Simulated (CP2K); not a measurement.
The system is NbW.

```
Nb W
1.0
     2.80065    0.00000    0.00000
    -1.40033    2.42543    0.00000
     0.00000    0.00000    3.99328
Nb W
1 1
Cartesian
  0.0000 1.6170 0.0000
  1.4003 0.8085 1.9966
```

The cell was built by a generator and needn't be a form met in nature.

Base run:

| Item | Value |
| --- | --- |
| Program | CP2K 2026.2 |
| Functional | PBE |
| Potentials or basis | POTENTIAL_UZH Nb GTH-PBE-q13, W GTH-PBE-q14; DZVP-MOLOPT-PBE-GTH basis |
| Density cutoff | 6123 eV |
| k mesh | 11 × 11 × 7 |
| Occupations | fermi-dirac, width 0.05 eV |
| Spin | no spin polarisation |

Its results: band gap on the k mesh none (metal or under the smearing width); pressure 88.1 GPa.

The run is repeated on the same cell with these changes: potentials or basis from POTENTIAL_UZH Nb GTH-PBE-q13, W GTH-PBE-q14; DZVP-MOLOPT-PBE-GTH basis to POTENTIAL_UZH Nb GTH-PBE-q13, W GTH-PBE-q14; TZVP-MOLOPT-PBE-GTH basis; basis sets from Nb DZVP-MOLOPT-PBE-GTH-q13, W DZVP-MOLOPT-PBE-GTH-q14 to Nb TZVP-MOLOPT-PBE-GTH-q13, W TZVP-MOLOPT-PBE-GTH-q14. What comes out?

Band gap on the k mesh none (metal or under the smearing width); pressure 86.8 GPa.

Caveats: the pressure on the cell as given is tens of GPa; the basis of atomic orbitals isn't converged, which shifts pressures, moduli and gaps.

Run times: of two timed runs behind this (PBE single point; inputs of 2 atoms), the shorter took 1.9 min of wall time and the longer 2.4 min, on one thread of Arm Neoverse V2. Launch command: `OMP_NUM_THREADS=1 cp2k.psmp -i nbw_scf.inp -o nbw_scf.out`. The hosts were shared with other jobs, which can slow a run.
